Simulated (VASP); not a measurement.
A run of VASP 6.6.1:

Contents of INCAR:

```
PREC = Accurate
ENCUT = 520
EDIFF = 1E-6
ISMEAR = 0
SIGMA = 0.05
LREAL = F
LASPH = T
NELM = 60
ALGO = Normal
ISIF = 2
LWAVE = F
LCHARG = F
LDIPOL = T
IDIPOL = 3
DIPOL = 0.5 0.5 0.374
GGA = PE
IVDW = 12
NBANDS = 16
```

KPOINTS

```
regular mesh
0
Gamma
  9 9 1
```

POSCAR

```
AlN
1.0
    3.1214342214      0.0000000000      0.0000000000
   -1.5607171107      2.7032413320      0.0000000000
    0.0000000000      0.0000000000     17.5000000000
Al N
2 2
Direct
    0.3333333333      0.6666666667      0.2571428571
    0.5000000000      1.0000000000      0.4914285714
    0.6666666667      0.3333333333      0.2571428571
    0.1666666667      1.3333333333      0.4914285714
```

Potentials or basis: VASP PAW PBE potentials, release 64 (Al, N).

The run is started by

```bash
$ cat potpaw_PBE.64/Al/POTCAR potpaw_PBE.64/N/POTCAR > POTCAR
$ mpirun -np 1 vasp_std > vasp.out
```

Hardware: 1 thread of AMD EPYC 7R13 Processor (Zen 3) (shared host).

Q: Estimate the wall time of this run.

A: Run time: 100 s on 1 thread of AMD EPYC 7R13 Processor (Zen 3), with other jobs on the host, peak memory 0.25 GiB. Counts: scf iterations 20, k points 25.
